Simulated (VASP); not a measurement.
The system is NiIrO2 (a cell with a defect).

```xyz
4
Lattice="3.5590 0.0241 0.0061 0.0241 3.5273 -0.0315 0.0061 -0.0315 3.5652" Properties=species:S:1:pos:R:3 pbc="T T T"
Ni    1.8544    1.7510    1.8335
Ir    3.5593    3.5119    0.0384
O     3.5446    1.7851    0.0276
O     0.0536    3.4741    1.8143
```

The cell was built by a generator and needn't be a form met in nature.

Base run:

```yaml
Program: VASP 6.6.1
Functional: PBE
Potentials_or_basis: VASP PAW PBE potentials, release 64 (Ni, Ir, O)
Cutoff: 520 eV
k_mesh: 5 × 5 × 5
Occupations: fermi-dirac, width 0.1 eV
Spin: collinear spin, twin_end start
Starting_moments: "[0.96, -0.0, 0.01, 0.04] μB"
Hubbard_terms: Ni d U = 1.32 eV
```

Its results: band gap on the k mesh none (metal or under the smearing width); pressure 52.5 GPa; largest force 3.137 eV/Å.

Question: The run is repeated on the same cell with these changes: spin from collinear spin, twin_end start to no spin polarisation; further incar settings from ALGO = Normal; EDIFF = 1e-07; NBANDS = 28 to ALGO = Fast; EDIFF = 1e-06; NBANDS = 24. What comes out?

Answer: Band gap on the k mesh none (metal or under the smearing width); pressure 50.2 GPa; largest force 3.071 eV/Å.

Caveats: the pressure on the cell as given is tens of GPa; an odd number of electrons without spin polarisation forces a metal (some runs); a magnetic or distorted state may lie lower (some runs); U without spin polarisation on a metal has little footing (some runs).

Of two timed runs behind this (PBE+U single point; inputs of 4 atoms), the shorter took 82 s of wall time and the longer 4.8 min, on one MPI rank of Intel Xeon Platinum 8488C (Sapphire Rapids). Launch command: `mpirun -np 1 vasp_std > vasp.out`. The hosts were shared with other jobs, which can slow a run.
